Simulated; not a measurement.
# ³³S NMR of the central transition in BaGe2S5

Cell: an entry of the Crystallography Open Database (COD), its atoms then relaxed with PBE in this cell.

```cif
data_BaGe2S5
_symmetry_space_group_name_H-M 'Fd-3m:1'
_symmetry_Int_Tables_number 227
_cell_length_a 14.8990
_cell_length_b 14.8990
_cell_length_c 14.8990
_cell_angle_alpha 90.000
_cell_angle_beta 90.000
_cell_angle_gamma 90.000
loop_
_atom_site_label
_atom_site_type_symbol
_atom_site_symmetry_multiplicity
_atom_site_Wyckoff_symbol
_atom_site_fract_x
_atom_site_fract_y
_atom_site_fract_z
Ba Ba 16 d 0.1250 0.1250 0.6250
Ge Ge 32 e 0.8341 0.8341 0.3341
S13 S 32 e 0.9179 0.9179 0.4179
S21 S 48 f 0.7500 0.7500 0.4267
```

One atom of each set is listed; the run and its k-mesh use a cell of 32 atoms with edges of 10.54, 10.54, 10.54 Å.

All values are calculated (DFT, r2SCAN, plane waves and PAW, scalar-relativistic, 500 eV cutoff, Γ-centred 4×4×4 k-points, Fermi–Dirac smearing 0.02 eV), not measured.

³³S has I = 3/2 and Q = -69.40 mb (Pyykkö 2018); at 28.2 T its Larmor frequency is ν₀ = 92.3 MHz. Only the quadrupole interaction is simulated: positions count from each site's isotropic chemical shift, and shift anisotropy, dipolar and J coupling are left out.

(1) What does the ³³S spectrum (static powder) show for each site?

Answers

(1) 

```tsv
site	first shell	C_Q (MHz)	η	P_Q (MHz)	δ_QIS (ppm)	breadth (kHz)
S13	1 Ge at 2.16 Å; also 3 Ba at 3.21 Å	-27.6	0.00	27.6	-2237	1075
S21	2 Ge at 2.25 Å, angle 104°	32.3	0.31	32.8	-3155	1879
```

δ_QIS = −(ν_Q²/30ν₀²)[I(I+1) − 3/4](1 + η²/3) × 10⁶ ppm with ν_Q = 3|C_Q|/[2I(2I−1)]; it falls as 1/B₀² in ppm, and the breadth as 1/B₀ in kHz.

An axis of threefold or higher order runs through S13, so V_zz lies along it and η is zero. At S21 V_zz stands upright on the plane of its two bonds (within 1°).

With ν_Q/ν₀ up to 0.17, terms beyond second order are no longer negligible.

The largest force is 0.4 eV/Å, so the atoms aren't at the calculated equilibrium and relaxing them would move these values.

Timing: the run behind this (32 atoms in its input) needed 3.3 min of wall time on one thread of Arm Neoverse V2. Launch command: `dft run input.yaml --threads 1 --pin off --max-ram 3072MiB --backend cpu --events-out ev --progress --plain --runs-dir out`. The host was shared, and the program was a development build.
